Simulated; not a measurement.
# Polarity and tunnelling in Mg/BP/ZrB2, part 3 of 7

Wanted: the change of resistance of Mg/BP/ZrB2 with the barrier's polarity. The lower electrode is Mg hcp(0001), the upper one ZrB2 AlB2(0001); the barrier is BP zinc blende(111) (whole bilayers). In the first transport cell, after relaxation, the nearest pair of electrode and barrier is Mg–P at 2.58 Å, along the normal, at the lower face and B–P at 2.94 Å, along the normal, too long for a bond, at the upper one. A gap without bonds adds to the barrier. All share a net of side 3.204 Å, which strains the lower electrode by +0.4 %, the upper one by +0.8 % and the barrier by -0.4 %, against typed lattice constants near PBE's. The first steps treat the bulk electrodes alone.

PBE DFT, plane waves, PAW files (the session's first sound run).

So far. Step 4 (Relaxing the interfaces, box 41.3 Å, polarity P face on …): The largest force component on a free atom ends at 0.026 eV/Å. At one or more of this run's solves the program warned of density in the dipole ramp over its bound, where dipole, forces and levels can be off.

**5. Transmission over a wide range of energy, polarity P face on the lower electrode, gap between the electrodes 13.43 Å**

This step: PBE DFT, plane waves, PAW files; ballistic transmission by layer matching between semi-infinite leads.

System of this step: Mg/BP/ZrB2. The cell holds 36 atoms: 11 Mg, 4 P, 16 B and 5 Zr. Cell: a = 3.204 Å, b = 3.204 Å, c = 70.681 Å, α = 90.0°, β = 90.0°, γ = 120.0°. Regions: left electrode, 11 atoms (11 Mg); barrier, 8 atoms (4 P and 4 B); right electrode, 17 atoms (12 B and 5 Zr). Vacuum lies along c.

The relaxed core is set between ideal electrode layers (this cell holds 8 atomic planes between the electrodes; where that differs from the relaxed slab, whole periods were copied in or cut out without a new relaxation), which the solver continues as semi-infinite leads. A wide energy window on a coarse mesh (12×12) shows where the Fermi level lies against the barrier's bands; the projected density of states shows how far the metals' states reach in.

input.yaml

```yaml
crystal:
  lattice:
    - [3.204, 0.0, 0.0]
    - [-1.602, 2.7747453937, 0.0]
    - [0.0, 0.0, 70.6810276478]
  atoms:
    - { symbol: Mg, position: [0.0, 0.0, 0.0990364774] }
    - { symbol: Mg, position: [0.33333333, 0.66666667, 0.1355418949] }
    - { symbol: Mg, position: [0.0, 0.0, 0.1720473124] }
    - { symbol: Mg, position: [0.33333333, 0.66666667, 0.2085527299] }
    - { symbol: Mg, position: [0.0, 0.0, 0.2450581474] }
    - { symbol: Mg, position: [0.33333333, 0.66666667, 0.2815635649] }
    - { symbol: Mg, position: [0.0, 0.0, 0.3180689824] }
    - { symbol: Mg, position: [0.33333333, 0.66666667, 0.3545743999] }
    - { symbol: Mg, position: [0.0, 0.0, 0.3910798173] }
    - { symbol: Mg, position: [0.33333333, 0.66666667, 0.4275852348] }
    - { symbol: Mg, position: [0.0, 0.0, 0.4627985943] }
    - { symbol: P, position: [0.0, 0.0, 0.4992966791] }
    - { symbol: B, position: [0.33333333, 0.66666667, 0.5085957675] }
    - { symbol: P, position: [0.33333333, 0.66666667, 0.5364914337] }
    - { symbol: B, position: [0.66666667, 0.33333333, 0.5457842669] }
    - { symbol: P, position: [0.66666667, 0.33333333, 0.5736974239] }
    - { symbol: B, position: [0.0, 0.0, 0.5828334044] }
    - { symbol: P, position: [0.0, 0.0, 0.611432918] }
    - { symbol: B, position: [0.33333333, 0.66666667, 0.6183593545] }
    - { symbol: B, position: [0.66666667, 0.33333333, 0.6526057623] }
    - { symbol: B, position: [0.0, 0.0, 0.6529627742] }
    - { symbol: Zr, position: [0.33333333, 0.66666667, 0.676641258] }
    - { symbol: B, position: [0.66666667, 0.33333333, 0.7015659541] }
    - { symbol: B, position: [0.0, 0.0, 0.7015659541] }
    - { symbol: Zr, position: [0.33333333, 0.66666667, 0.7264906501] }
    - { symbol: B, position: [0.66666667, 0.33333333, 0.7514153462] }
    - { symbol: B, position: [0.0, 0.0, 0.7514153462] }
    - { symbol: Zr, position: [0.33333333, 0.66666667, 0.7763400423] }
    - { symbol: B, position: [0.66666667, 0.33333333, 0.8012647383] }
    - { symbol: B, position: [0.0, 0.0, 0.8012647383] }
    - { symbol: Zr, position: [0.33333333, 0.66666667, 0.8261894344] }
    - { symbol: B, position: [0.66666667, 0.33333333, 0.8511141304] }
    - { symbol: B, position: [0.0, 0.0, 0.8511141304] }
    - { symbol: Zr, position: [0.33333333, 0.66666667, 0.8760388265] }
    - { symbol: B, position: [0.66666667, 0.33333333, 0.9009635226] }
    - { symbol: B, position: [0.0, 0.0, 0.9009635226] }
kpoints:
  mp_grid: { grid: [12, 12, 1] }
scf:
  occupations: { method: fermi_dirac, width: 0.1 }
  max_iter: 150
hamiltonian:
  xc: pbe
output:
  transmission:
    kmesh: [12, 12]
    e_range: [-3, 3]
    de: 0.1
    leads: [[4, 6], [27, 30]]
  dos: { projected: true, e_range: [-6, 5], de: 0.05 }
  write_potential: true
  write_density: true
  volumetric_format: npy
  elf: true
```

Launch:

```bash
$ dft run input.yaml --threads 4 --pin off --max-ram 10240MiB --backend cpu --events-out ev --progress --plain --runs-dir out
```

Numbers of over 12 decimals in the logs are rounded to 6 here.

Output:

```text
[...]
Crystal: 36 atoms, lattice volume = 628.374 Å³
Basis set: ecut = 420 eV, 12453 PW (Γ)
Bands: 155, of which v1, the nominal top of the filled ones, is band 119 counted from 1 (118 counted from 0)
Symmetry: 6 space group operations
[...]
k-points: 19 of 144 (time reversal used)
[...]
SCF iter   1: F=—  HF=-47613.197202 eV  |F-HF|=—  |Δ(HF+E_count)|=         —  Δρ=9.52e-3  dr2=3.14e2  ethr=1.77e-3  ⟨swp⟩=15.5  Hψ=22081  notcnv=0  defer=115
[...]
SCF iter  14: F=-47611.919971 eV  HF=-47611.919971 eV  |F-HF|=1.61e-8  |Δ(HF+E_count)|=  3.13e-10  Δρ=7.69e-7  dr2=1.82e-8  ethr=4.20e-11  ⟨swp⟩=20.1  Hψ=13708  notcnv=0
SCF 1 converged in 14 iterations: F = -47611.919971 eV  dr2 = 1.82e-8
[...]
transmission: 129 of 1273 steps passed
transmission: 255 of 1273 steps passed
[...]
transmission: 1273 of 1273 steps passed
WARN: The output density's exchange-correlation potential varies sharply where the density is thin. Do not read a vacuum level from v_tot or v_xc, or from such a field of the output density. On a cell that repeats whose density bears no net charge and no dipole along the vacuum's axis use v_es (v_loc + v_h of the components); under efield.dipole_correction with no amplitude use v_es + v_field, which holds any externa [...]
SCF converged after 14 iterations
Free energy (F): -47611.919971 eV
[...]
Internal energy: -47611.575581 eV  (E = F + TS)
E sigma→0 (E₀):  -47611.747776 eV
Entropy (-TS):   -0.344390 eV (-9.566 meV/atom)
Fermi energy:    6.794454 eV
[...]
--- Band table (eV; the first three rows and the last of 19) ---
  k-point 0: bands = [... 115 lower, 6.5967, 6.8320, 6.8320, 7.2015, 7.3239, 7.3239, 7.3888, 7.7652, ... 32 higher]
  k-point 1: bands = [... 115 lower, 6.3777, 6.4867, 6.5843, 7.0330, 7.3439, 7.5111, 7.6508, 7.8647, ... 32 higher]
  k-point 2: bands = [... 115 lower, 6.0978, 6.1004, 6.3015, 6.7886, 6.9872, 7.1878, 7.6536, 8.0194, ... 32 higher]
  k-point 18: bands = [... 115 lower, 6.6080, 6.6615, 6.7130, 6.7610, 6.7790, 6.7926, 6.9109, 7.0867, ... 32 higher]
--- Transmission ---
  basis      : 85 plane waves across, 67 finite elements along
  points     : 19, standing for a mesh of 12 x 12
  energies   : 61 from -3.000000 to 3.000000 eV about the Fermi level, 0.100000 eV apart; the leads are filled to 0.000000 eV, and channels, transmission and decay are at 0.000000 eV
  crystal 0  : Mg2, at the sites [4, 6], period 5.1605 Å, over 25.80 Å; its Hamiltonian steps by up to 24.9 meV
    offset         : up to 0.0000 Å between an atom of the period and one for which it stands
    channels       : 7.986111e-1 a spin
    conductance    : none, the energies end too early or step too widely for 300 K: set another output.transmission.e_range or a lower de, or, where they end at an eighth of basis.ecutwfc, a higher one
    slowest decay  : 0.0031 /Å at (0.2500, 0.0833)
  crystal 1  : Zr1B2, at the sites [27, 30], period 3.5234 Å, over 17.62 Å; its Hamiltonian steps by up to 127.3 meV: too much for a lead, lay more layers or, if its atoms are ordered, name the step of that order
[...]
channels       : 3.402778e-1 a spin
[...]
slowest decay  : 0.1145 /Å at (0.2500, 0.2500)
  junction   : crystal 0 to crystal 1, 19.31 to 53.29 Å
    transmission   : 3.575473e-2 a spin
[...]
```

The job ended after 3.5 min (4 threads of Arm Neoverse V1, shared host; peak memory 3.3 GiB; 14 min of CPU time).

This step gave:

| Property | Result |
| --- | --- |
| free energy | -47611.9200 eV |
| Fermi energy | 6.794 eV |
| level to which the leads are filled | 0 eV from the Fermi level |
| transmission at the Fermi level (a spin, zone mean) | 0.03575 |
| channels of the lower lead | 0.7986 |
| channels of the upper lead | 0.3403 |
| potential step in the lower lead | 24.9 meV |
| potential step in the upper lead | 127.3 meV |

One spin. Table of transmission, zone mean by energy, zero at the Fermi level:

energy (eV), transmission, zone mean and a bar:
```
    -3.00      0.192 #################
    -2.80      0.056 ####
    -2.70      0.065 #####
    -2.50      0.041 ###
    -2.40      0.048 ####
    -2.20      0.040 ###
    -2.00      0.071 ######
    -1.90      0.090 #######
    -1.70      0.142 ############
    -1.60      0.179 ################
    -1.50      0.156 ##############
    -1.40      0.125 ###########
    -1.20      0.067 #####
    -1.10      0.045 ###
    -0.90      0.059 #####
    -0.80      0.084 #######
    -0.70      0.039 ###
    -0.60      0.046 ###
    -0.40      0.042 ###
    -0.20      0.039 ###
    -0.10      0.038 ###
     0.00      0.036 ##
     0.10      0.034 ##
     0.20      0.032 ##
     0.40      0.017 #
     0.60      0.020 #
     0.70      0.018 #
     0.90      0.016 #
     1.10      0.014 
     1.20      0.014 
     1.40      0.026 #
     1.50      0.012 
     1.70      0.010 
     1.90      0.041 ###
     2.00      0.045 ###
     2.20      0.109 #########
     2.40      0.161 ##############
     2.50      0.304 ###########################
     2.70      0.227 ####################
     2.80      0.282 #########################
     3.00      0.332 ##############################
```

One spin. Table of open channels, zone mean by energy, zero at the Fermi level:

```
energy (eV)  lower lead  upper lead
      -3.00       0.757        1.15
      -2.80       0.757       0.549
      -2.70       0.840       0.507
      -2.50       0.840       0.590
      -2.40       0.840       0.694
      -2.20       0.840       0.771
      -2.00       0.965       0.708
      -1.90       0.965       0.729
      -1.70        1.05       0.854
      -1.50        1.04       0.812
      -1.40           1       0.771
      -1.20        1.04       0.521
      -1.10        1.01       0.604
      -0.90        1.01       0.646
      -0.70       0.715       0.632
      -0.60       0.799       0.465
      -0.40       0.840       0.174
      -0.20        1.09       0.257
      -0.10       0.965       0.257
       0.00       0.799       0.340
       0.10       0.924       0.340
       0.20       0.924       0.340
       0.40       0.812       0.479
       0.60        1.23       0.604
       0.70        1.27       0.688
       0.90        1.35       0.771
       1.10        1.23       0.993
       1.20        1.23        1.08
       1.40        1.27        1.37
       1.50        1.23        1.33
       1.70        1.34        1.49
       1.90        1.30        1.60
       2.00        1.34        1.65
       2.20        1.42        1.81
       2.40        1.55        1.78
       2.50        1.55        1.89
       2.70        1.49        2.01
       2.80        1.49        1.97
       3.00        1.44        1.97
```

Transmission over k1 and k2. At 0.0000 eV from the Fermi level.

Values, 12 rows by 12 columns:
```
0.000 0.000 0.000 0.000 0.000 0.000 0.000 0.000 0.002 0.000 0.000 0.002
0.000 0.000 0.000 0.000 0.000 0.000 0.000 0.000 0.000 0.000 0.000 0.000
0.000 0.000 0.000 0.000 0.000 0.000 0.000 0.000 0.000 0.000 0.000 0.000
0.000 0.000 0.000 0.000 0.000 0.334 0.000 0.000 0.000 0.000 0.000 0.002
0.000 0.000 0.000 0.000 0.334 0.431 0.431 0.334 0.000 0.000 0.000 0.000
0.000 0.000 0.000 0.000 0.000 0.431 0.544 0.431 0.000 0.000 0.000 0.000
0.000 0.000 0.000 0.000 0.000 0.334 0.431 0.431 0.334 0.000 0.000 0.000
0.000 0.002 0.000 0.000 0.000 0.000 0.000 0.334 0.000 0.000 0.000 0.000
0.000 0.000 0.000 0.000 0.000 0.000 0.000 0.000 0.000 0.000 0.000 0.000
0.000 0.000 0.000 0.000 0.000 0.000 0.000 0.000 0.000 0.000 0.000 0.000
0.000 0.002 0.000 0.000 0.002 0.000 0.000 0.000 0.000 0.000 0.000 0.000
0.000 0.000 0.000 0.000 0.000 0.000 0.000 0.000 0.000 0.000 0.000 0.000
```
Columns: k1 (b1) from -0.5 to 0.417; rows upwards: k2 (b2) from -0.5 to 0.417.

Open channels of the lower lead over k1 and k2. At 0.0000 eV from the Fermi level.

Ten even steps from '_' (0.00) to '@' (3.00):
```
**__--------__****____**
__----______----____@@__
----____----____----____
__--__----------__--__**
**--__------------__--**
**__--__----------__--__
****--__------------__--
__**__--__----------__--
--____----____----____--
____@@____----______----
****____****__--------__
****__--__******__--__**
```
Columns: k1 (b1) from -0.5 to 0.417; rows upwards: k2 (b2) from -0.5 to 0.417.

Open channels of the upper lead over k1 and k2. At 0.0000 eV from the Fermi level.

Ten even steps from '_' (0.00) to '@' (2.00):
```
________________++____++
++______@@______++______
________________________
++__@@____@@____@@__++++
________@@++++@@________
__________++++++________
__________@@++++@@______
++++++__@@____@@____@@__
________________________
++______++______@@______
__++____++______________
____++__++______++__++__
```
Columns: k1 (b1) from -0.5 to 0.417; rows upwards: k2 (b2) from -0.5 to 0.417.

Projected DOS an atom over height of the atomic layer and energy from the Fermi level. Layers: Mg Mg Mg Mg Mg Mg Mg Mg Mg Mg Mg P B P B P B P B B2 Zr B2 Zr B2 Zr B2 Zr B2 Zr B2; projections on atoms miss part of the total, and the computed bands can run out at the top of the range; a column is the mean of 2 neighbouring layers, the last of those left over.

Ten even steps from '0' (0.02 states/eV) to '9' (0.93 states/eV), each cell a mean:
```
000001333156765
000002454278887
000001344378777
000001333266656
000001222255665
000001112245554
000000001134443
100010000113422
111111000311111
111111000721114
111011000221127
111112100321114
222223211323335
332234321334443
322226542266679
332334443377664
222324564357774
222224555444442
222223446344442
222223445333332
111112344322222
121222344212212
```
Columns: height of the atomic layer (Å) from 8.29 to 62.8 (not evenly spaced); rows upwards: energy from the Fermi level (eV) from -6 to 5.

Valence density in the ca plane at fractional y = 0.667, with atoms of Mg and B and P and Zr within 0.2 Å of it. It is the smooth field of the valence electrons, not physical close to the nuclei.

Ten steps, logarithmic in the rise over the least value, from '0' (0 e/Å³) to '9' (20 e/Å³), each cell a mean:
```
00000000000000000001122110001221111233211122
00000000000000000001122110001111111233211122
00000000000000000001122211112221101222110112
00000035310000000000123222222321000111000012
00000179830000000000122233331222000000000012
00000279830000000000122233331122000000000012
00000046510000000000123322222321000010000012
00000000000000000001122211112221101122100122
```
Columns run along c (16.0 Å, from fractional 0.39 to 0.62 of the cell), rows up along a (3.2 Å). Atoms in or near the plane, at fractional coordinates: Mg at (0.43, 0.33), B at (0.51, 0.33), P at (0.54, 0.33).

Electrostatic potential energy in the ca plane at fractional y = 0.667, with atoms of Mg and B and P and Zr within 0.2 Å of it. With pseudopotentials it is smooth inside the atoms' cores, unlike the true potential.

Ten even steps from '0' (-62 eV) to '9' (10 eV), each cell a mean:
```
99988889998888999999899999999899999999889999
99988889998888999999899999999889999999889999
99998899999888999999999877899999887889999987
99999999999876799999997533689998742478999863
99999999999731489999985100379998400048999730
99999999999720379999985100279998400048999720
99999999999865799999997422589998631368999852
99999999999888999999998777899999877789999987
```
Columns run along c (16.0 Å, from fractional 0.55 to 0.78 of the cell; values clipped at the 3rd and 97th percentile), rows up along a (3.2 Å). Atoms in or near the plane, at fractional coordinates: B at (0.62, 0.33), Zr at (0.68, 0.33), Zr at (0.73, 0.33), Zr at (0.78, 0.33).

ELF in the ca plane at fractional y = 0.667, with atoms of Mg and B and P and Zr within 0.2 Å of it. It is the smooth field of the valence electrons, not physical close to the nuclei.

Ten even steps from '0' (0.03) to '9' (0.93), each cell a mean:
```
55310013555444553100035666764101466533579986
55310013555545553100035666664101356433579996
45421134542112455311123457885334688632357864
25655556510221157654211136765677578731123321
05677666403333057875310024312798103630000000
04677666303333047876300024301798102530000000
15665556411331157764210136764687557730012210
45532235541001465321123357886435688731257763
```
Columns run along c (16.0 Å, from fractional 0.37 to 0.59 of the cell), rows up along a (3.2 Å). Atoms in or near the plane, at fractional coordinates: Mg at (0.43, 0.33), B at (0.51, 0.33), P at (0.54, 0.33).

At the Fermi level the transmission is 0.036, as a zone mean for one spin on this coarse mesh. At the Fermi level the layers of this cell's barrier hold from 0.023 to 0.79 states an eV and atom. In the worse lead the potential repeats within 127 meV, which the program flags as too much for a lead, so G carries that doubt.

[end of part 3 of 7]

[Logs are printed without paths, hosts, clocks, repeated set-up lines and the standing remarks that a program may print on its own settings, such as how far it seeks lower states.]

[Hosts, paths, dates, database ids (printed as entryN), source tags and the programs' standing remarks are cut or masked in the printed files.]
